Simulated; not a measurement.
Method: DFT PBE, scalar-relativistic, plane waves, PAW. All cells share a 420 eV cutoff and Γ-centred k meshes spaced about 0.3 Å⁻¹ or finer (0.25 for metals, 2π included). No spin polarisation.

Temperature and zero-point effects are left out.

Compare these two cells of TaTl3Ag3, each relaxed at this level.

A.

```yaml
crystal:
  lattice:
    - [6.22368, 0.00000, 0.00000]
    - [-3.11184, 5.38987, 0.00000]
    - [0.00000, 0.00000, 4.81078]
  atoms:
    - { symbol: Ta, position: [0.66667, 0.33333, 0.50000] }
    - { symbol: Tl, position: [0.16954, 0.83046, 0.50000] }
    - { symbol: Tl, position: [0.16954, 0.33907, 0.50000] }
    - { symbol: Tl, position: [0.66093, 0.83046, 0.50000] }
    - { symbol: Ag, position: [0.82179, 0.17821, 0.00000] }
    - { symbol: Ag, position: [0.82179, 0.64358, 0.00000] }
    - { symbol: Ag, position: [0.35642, 0.17821, 0.00000] }
```

B.

```yaml
crystal:
  lattice:
    - [3.16367, 1.82655, 4.70585]
    - [-3.16367, 1.82655, 4.70585]
    - [0.00000, -3.65310, 4.70585]
  atoms:
    - { symbol: Ta, position: [0.00000, 0.00000, 0.00000] }
    - { symbol: Tl, position: [0.50000, 0.00000, 0.00000] }
    - { symbol: Tl, position: [0.00000, 0.00000, 0.50000] }
    - { symbol: Tl, position: [0.00000, 0.50000, 0.00000] }
    - { symbol: Ag, position: [0.00000, 0.50000, 0.50000] }
    - { symbol: Ag, position: [0.50000, 0.50000, 0.00000] }
    - { symbol: Ag, position: [0.50000, 0.00000, 0.50000] }
```

Task: Which is lower in energy, and by how much?

Result: A is lower, by 22 meV/atom. A has space group P-6m2 (No. 187), 23.1 Å³/atom and no gap on its mesh; B has space group R-3m (No. 166), 23.3 Å³/atom and no gap. Even the lower one lies +0.35 eV/atom against the reference forms of the elements (uncorrected), so neither is stable at this level. In A, Ta is surrounded by 6 Ag at 2.93 Å and 6 Tl at 3.11 Å; Tl is surrounded by 4 Ag at 3.05 Å, 4 Tl at 3.06–3.17 Å and 2 Ta at 3.11 Å; Ag has 2 Ag at 2.90 Å, 2 Ta at 2.93 Å, 4 Tl at 3.05 Å and 2 Ag at 3.33 Å. In B, Ta is surrounded by 6 Tl at 2.98 Å and 6 Ag at 3.16 Å; around Tl lie 4 Ag at 2.98 Å, 2 Ta at 2.98 Å and 4 Tl at 3.16 Å; Ag has 4 Tl at 2.98 Å, 2 Ta at 3.16 Å and 4 Ag at 3.16 Å. Both come from trial cells of a structure search.

The k mesh leaves some 4 meV/atom of noise in the energy of each metallic cell. Spin–orbit coupling, which can matter for Ta and Tl, is left out. With atoms moved at random, A came back. B had no clear such test and can be a saddle point.

Wall-clock times, where recorded: PBE cell relaxation (2 runs, 7 atoms), 3 to 4.7 min each on one thread; PBE phonon run, 16 min on 3 threads. They ran on Intel Xeon at 2.5 GHz (Skylake/Cascade Lake). Launch command of the longest: `dft run input.yaml --threads 3 --pin off --max-ram 7680MiB --backend cpu --events-out ev --progress --plain --runs-dir out`. The times give a sense of scale, and aren't a controlled comparison. The hosts were shared, and the program was a development build.
